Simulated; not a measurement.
# Notes on LaIn3

```xyz
4
Lattice="4.6977 -0.0262 -0.0223 -0.0262 4.7292 -0.0492 -0.0223 -0.0492 4.7440" Properties=species:S:1:pos:R:3 pbc="T T T"
In    4.5438    2.3861    2.0234
In    2.3262    4.6322    2.5366
In    2.2501    2.1392    0.0366
La    4.5265    4.6901    0.1421
```

The numbers come from plane-wave PAW DFT: r2SCAN, no spin polarisation, 500 eV, 4×4×4 (shifted by 0.5, 0, 0 steps) k points, cold occupations (width 0.0683 eV). Nothing was relaxed.

**Question.** Is it stable against the elements?

**Answer.** -0.43 eV an atom against the elements' usual phases (free molecules for gases, crystals otherwise, with no correction for O₂ or N₂), so it is bound against them; other compounds may still compete. Relaxing would lower it.

**Question.** What happens at the Fermi level?

**Answer.** It is a metal, with about 1.7 states/eV a cell as the mean within 0.25 eV of the Fermi level, mostly In p (47 %), La d (28 %) and In s (14 %).

**Question.** Is the cell too large or too small?

**Answer.** The pressure is 4.4 GPa (compression positive), so with the atoms held at these fractions the cell would first expand; the forces are large, so a full relaxation may end otherwise. The principal stresses 2.4, 4.7, 5.9 GPa differ, so its shape would change too.

**Question.** Give the Bader charges.

**Answer.** Bader charges in e: La +1.16, In -0.41 to -0.37. In the mean La gives up most and In takes most.

**Question.** Where is the largest force?

**Answer.** The largest is on In1: 2.05 eV/Å, components (0.24, -0.27, 2.02). It makes 136° with the line to a nearest neighbour, La4 at 2.97 Å, pointing away from it.

**Question.** Describe some of the short contacts.

**Answer.** In–La at 2.97 Å: least valence density 0.23 e/Å³ and ELF 0.19 there. In–In at 3.04 Å: least valence density 0.22 e/Å³ and ELF 0.42 there. These are pseudo-fields; inside the PAW spheres they differ from the all-electron ones.

Origin: a known structure type with other elements, at an estimated volume, so it need not be a known compound. Caveats: the k mesh is coarse if the cell is a metal; atoms or cell far from equilibrium; f levels without a U or exact exchange are poorly placed.

Time and hardware: the run behind this (4 atoms in its input) took 82 s of wall time on one thread (processor not recorded). The program was a development build.
